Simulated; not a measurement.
## Relaxation: YCu2P4

The input file (plane waves):

```yaml
crystal:
  lattice:
    - [2.592258, 2.630281, 0.010674]
    - [2.579588, -2.617747, -0.019555]
    - [0.016273, -0.054802, -9.381037]
  atoms:
    - { symbol: P, position: [0.249788, 0.233454, 0.995137] }
    - { symbol: P, position: [0.744494, 0.746143, 0.997673] }
    - { symbol: Cu, position: [0.253685, 0.253604, 0.497212], spin: 1.0 }
    - { symbol: Cu, position: [0.752751, 0.7614, 0.500255], spin: 1.0 }
    - { symbol: "Y", position: [0.247099, 0.72592, 0.765371] }
    - { symbol: P, position: [0.27072, 0.743584, 0.344873] }
    - { symbol: P, position: [0.749092, 0.257435, 0.655482] }
kpoints:
  mp_grid: { grid: [5, 5, 2], shift: [0.5, 0.0, 0.0] }
magnetization:
  spin_polarized: true
scf:
  occupations: { method: fermi_dirac }
  lower_state_search: "off"
hamiltonian:
  pseudopotentials: { kind: paw }
  xc: pbe
basis:
  ecutwfc: 420
  fft_grid_basis: typed
relax:
  max_steps: 60
  f_tol: 0.03
output:
  forces: true
  stress: true
  eigenvalues: true
  populations: true
  elf: true
  write_potential: true
  volumetric_format: npy
  dos:
    e_range: [-12, 8]
    de: 0.05
    projected: { site_lists: { Cu: [Cu], P: [P], "Y": ["Y"] } }
  write_density: true
  bader: false
checkpoint:
  read: saved_state
```

The command:

```bash
dft run input.yaml --threads 2 --pin off --max-ram 4096MiB --backend cpu --events-out ev --progress --plain --runs-dir out
```

Origin of the cell: a cell with a point defect, so it need not be a known compound.

The smearing width isn't typed, so it takes its default of 0.1 eV.

The saved state is a converged single point of the same cell.

Excerpt of the output:

```
SCF iter   1: F=—  HF=-20122.827869 eV  Δρ=7.94e-3  dr2=3.40e-3  dr2_m=4.76e-2  M=-0.019 μB ∫|m|=0.044 μB
SCF iter   2: F=—  HF=-20123.046263 eV  Δρ=5.64e-3  dr2=2.17e-3  dr2_m=2.35e-2  M=-0.014 μB ∫|m|=0.032 μB
SCF iter   3: F=—  HF=-20123.174766 eV  Δρ=3.97e-3  dr2=7.86e-4  dr2_m=1.16e-2  M=-0.011 μB ∫|m|=0.023 μB
SCF iter   4: F=—  HF=-20123.249292 eV  Δρ=2.38e-3  dr2=1.46e-4  dr2_m=5.73e-3  M=-0.005 μB ∫|m|=0.013 μB
SCF iter   5: F=—  HF=-20123.290335 eV  Δρ=1.58e-3  dr2=8.62e-5  dr2_m=2.83e-3  M=-0.003 μB ∫|m|=0.009 μB
SCF iter   6: F=—  HF=-20123.312228 eV  Δρ=1.14e-3  dr2=6.87e-5  dr2_m=1.40e-3  M=-0.002 μB ∫|m|=0.007 μB
[… 5 lines left out …]
SCF iter  12: F=—  HF=-20123.334872 eV  Δρ=1.66e-5  dr2=4.59e-6  dr2_m=3.13e-8  M=-0.000 μB ∫|m|=0.000 μB
SCF iter  13: F=—  HF=-20123.334879 eV  Δρ=1.83e-5  dr2=1.41e-6  dr2_m=2.41e-8  M=0.000 μB ∫|m|=0.000 μB
SCF iter  14: F=—  HF=-20123.334880 eV  Δρ=3.42e-5  dr2=4.02e-6  dr2_m=1.07e-8  M=0.000 μB ∫|m|=0.000 μB  recentre
SCF iter  15: F=—  HF=-20123.334879 eV  Δρ=4.08e-6  dr2=1.07e-7  dr2_m=8.02e-9  M=0.000 μB ∫|m|=0.000 μB
SCF iter  16: F=-20123.334880 eV  HF=-20123.334880 eV  Δρ=1.32e-6  dr2=8.47e-9  dr2_m=3.53e-10  M=0.000 μB ∫|m|=0.000 μB
SCF iter  17: F=-20123.334880 eV  HF=-20123.334880 eV  Δρ=1.59e-6  dr2=1.24e-8  dr2_m=1.91e-11  M=0.000 μB ∫|m|=0.000 μB
relax step   1: F+E_penalty+E_count = -20123.334880 eV  Δ(F+E_penalty+E_count) = +0.000e0 eV  max|allowed force component| = 6.214e-1 eV/Å  Δτ_max = 0.0000 Å  (17 SCF iters, accepted)
relax step   2: F+E_penalty+E_count = -20123.546809 eV  Δ(F+E_penalty+E_count) = -2.119e-1 eV  max|allowed force component| = 4.039e-1 eV/Å  Δτ_max = 0.1949 Å  (9 SCF iters, dr2 threshold 2.41e-5 eV, accepted)
relax step   3: F+E_penalty+E_count = -20123.713625 eV  Δ(F+E_penalty+E_count) = -1.668e-1 eV  max|allowed force component| = 6.757e-1 eV/Å  Δτ_max = 0.2000 Å  (8 SCF iters, dr2 threshold 1.02e-5 eV, accepted)
relax step   4: F+E_penalty+E_count = -20123.799336 eV  Δ(F+E_penalty+E_count) = -8.571e-2 eV  max|allowed force component| = 1.898e-1 eV/Å  Δτ_max = 0.1533 Å  (8 SCF iters, dr2 threshold 1.00e-4 eV, accepted)
relax step   5: F+E_penalty+E_count = -20123.815431 eV  Δ(F+E_penalty+E_count) = -1.610e-2 eV  max|allowed force component| = 1.446e-1 eV/Å  Δτ_max = 0.1205 Å  (11 SCF iters, dr2 threshold 2.84e-6 eV, accepted)
relax step   6: F+E_penalty+E_count = -20123.819568 eV  Δ(F+E_penalty+E_count) = -4.137e-3 eV  max|allowed force component| = 4.745e-2 eV/Å  Δτ_max = 0.0496 Å  (9 SCF iters, dr2 threshold 1.65e-6 eV, accepted)
relax step   7: F+E_penalty+E_count = -20123.820530 eV  Δ(F+E_penalty+E_count) = -9.620e-4 eV  max|allowed force component| = 2.915e-2 eV/Å  Δτ_max = 0.0323 Å  (9 SCF iters, accepted)
the starting moments were not kept: the SCF closed with an absolute magnetisation of 3.1e-6 μB, where they sum to 2 μB in size (2 sites). That is at most 0.1 of that sum. Measured as dr2_m me […]
SCF 7 converged in 9 iterations: F = -20123.820530 eV  dr2 = 3.36e-8
SCF converged after 9 iterations
Magnetization: 0.0000 μB (34.5000 up, 34.5000 down)
Absolute magnetization: 0.0000 μB (∫|ρ↑−ρ↓|, with the PAW one-centre terms)
Spin contamination: 0.0000 ħ² per cell (⟨S²⟩ above its minimum at these occupations)
Per-site moments (μB) at R_I (Å): [(-8.143e-10, 0.943904), (7.457e-8, 0.943904), (1.507e-7, 0.949058), (5.493e-8, 0.960660), (7.756e-9, 1.158533), (6.441e-8, 0.949058), (1.420e-7, 0.986791)]
Free energy (F): -20123.820530 eV
Harris-Foulkes:  -20123.820530 eV  (|F-HF|=1.42e-8)
Internal energy: -20123.677220 eV  (E = F + TS)
E sigma→0 (E₀):  -20123.748875 eV
Entropy (-TS):   -0.143310 eV (-20.473 meV/atom)
Fermi energy:    9.502452 eV
--- Per-component energies (eV) ---
  E_band       = -1053.920960
  E_kinetic    = 1182.689299
  E_local      = -17614.033496  (includes V_loc(G=0)·N_el)
  E_nonlocal   = 959.187863
  E_hartree    = 8034.859566
  E_xc         = -598.693671
  E_vxc        = -673.861160  (∫ρ·V_xc dr)
  E_paw        = -8423.283876  (= ΣΔE_a)
  E_vpaw       = -977.610225  (= ΣTr[D̂ρ^β])
  E_aug_tail   = 0.000545  (compensation charges beyond the density's cutoff)
  E_ewald      = -3664.403450
  E_smearing   = -0.143310  (= −TS)
  Σ components = -20123.820530   (vs F -20123.820530, Δ=0.00e0)
--- Forces (eV/Å), atoms counted from 1 ---
  atom   1  P      0.005535     0.002206     0.009295
  atom   2  P     -0.012287    -0.005162    -0.024347
  atom   3  Cu     0.002764    -0.000015    -0.001062
  atom   4  Cu    -0.004729    -0.002172     0.019158
  atom   5  Y      0.008632     0.001795     0.007714
  atom   6  P     -0.004905    -0.000157    -0.029151
  atom   7  P      0.005000     0.003527     0.018368
  max |Σ_I F_I| component: 2.45e-5 eV/Å
--- Stress (GPa, compression-positive) ---
        1.003771      -3.770021       1.025880
       -3.770021      -0.340762      -0.251681
        1.025880      -0.251681      -2.541504
  P = ⅓ Tr σ = -0.6262 GPa (-6.262 kbar)
--- Relaxed structure (7 steps of the walk, 7 accepted, 0 SCFs on fresh bases) ---
  F+E_penalty+E_count = -20123.820530 eV   max|allowed force component| = 2.915e-2 eV/Å
  atoms:
    - { symbol: P, position: [0.274693, 0.225436, 1.006055] }
    - { symbol: P, position: [0.767083, 0.861266, 1.036419] }
    - { symbol: Cu, position: [0.243706, 0.226196, 0.480433] }
    - { symbol: Cu, position: [0.743737, 0.727745, 0.483901] }
    - { symbol: Y, position: [0.251132, 0.726391, 0.768800] }
    - { symbol: P, position: [0.239865, 0.728148, 0.331789] }
    - { symbol: P, position: [0.747414, 0.226359, 0.648605] }
--- Löwdin populations: 7 sites ---
  site symbol       q [e]    m [muB]
     0      P      5.0001     0.0000
     1      P      4.9888     0.0000
     2     Cu     18.3501     0.0000
     3     Cu     18.3513     0.0000
     4      Y     10.7133    -0.0000
     5      P      5.4602     0.0000
     6      P      5.5455     0.0000
  spilling = 0.008561 (of n_electrons = 69.000000)
```

Before:

Space group P1 (No. 1); the run's cell has a = 3.693 Å, b = 3.675 Å, c = 9.381 Å, α = 89.39°, β = 90.33°, γ = 90.84°. Shortest distances: Cu–P 2.29 Å, P–P 2.57 Å, Cu–Cu 2.57 Å, P–Y 2.71 Å, Cu–Y 3.07 Å.

The relaxed structure.

Space group P1 (No. 1); the run's cell has a = 3.693 Å, b = 3.675 Å, c = 9.381 Å, α = 89.39°, β = 90.33°, γ = 90.84°. Shortest distances: P–P 2.29 Å, Cu–P 2.30 Å, Cu–Cu 2.58 Å, P–Y 2.81 Å, Cu–Y 3.24 Å.

```yaml
Free_energy_lowered_by: 69.4 meV/atom
Final_pressure: -0.63 GPa
Relaxation_steps_listed: 7
Formation_energy_elements_under_the_same_functional_gases_as_molecules_uncorrected: -0.290 eV/atom
```

Caveats: a starting moment was lost; no moments, though an odd count or open d shells may carry them; the SCF threshold is looser than advised for a stress; the k mesh is coarse if the cell is a metal.

It ran for 140 s of wall time on 2 CPU thread(s) of a shared host, from a saved density.
